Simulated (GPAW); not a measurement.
Crystal: CuO.

```
Cu O
1.0
     3.42205    0.00000    0.00000
     0.00000    3.42205    0.00000
     0.00000    0.00000    4.26046
Cu O
2 2
Direct
  0.00000 0.50000 0.00000
  0.50000 0.00000 0.50000
  0.00000 0.00000 0.25000
  0.00000 0.00000 0.75000
```

Measurements of this composition are mostly on another form, of space group No. 15.

Base run:

- Program: GPAW 26.7.0
- Functional: LDA
- Potentials or basis: the program's PAW data sets (release 1.2.1) made for this functional
- Cutoff: 800 eV
- Basis: pw
- k mesh: 6 × 6 × 5
- Occupations: fermi-dirac, width 0.05 eV
- Spin: no spin polarisation

Its results: pressure -13.2 GPa.

Q: After a change of settings the same cell gave: pressure 1.8 GPa. Which change was it?
A. functional from LDA to revPBE
B. functional from LDA to SCAN; potentials or basis from the program's PAW data sets (release 1.2.1) made for this functional to GPAW PAW data sets (gpaw-data 1.2.1)
C. functional from LDA to AM05; potentials or basis from the program's PAW data sets (release 1.2.1) made for this functional to PAW data sets generated in the run's folder for this functional
D. functional from LDA to r2SCAN; potentials or basis from the program's PAW data sets (release 1.2.1) made for this functional to GPAW PAW data sets (gpaw-data 1.2.1)

A: A.

revPBE binds less tightly than LDA, so the same cell stands under more pressure.

Caveats: with this Cu data set, volumes or pressures lay over 1.5 % or 2 GPa off other programs in two to four cells of ten; the run has no spin polarisation.

Runs at the PBE level aren't shown here.

Timing: 8 timed runs behind this (inputs of 4 atoms) took 3.3 to 10 min of wall time each (median 3.7 min), on one thread of Intel Xeon Platinum 8259CL (Skylake/Cascade Lake). Among them: revPBE band structure, 3.4 min; AM05 band structure, 3.7 min; LDA band structure, 4.1 min; r2SCAN band structure, 9.4 min; SCAN band structure, 10 min. The times give a sense of scale, and aren't a controlled comparison. The hosts were shared with other jobs.
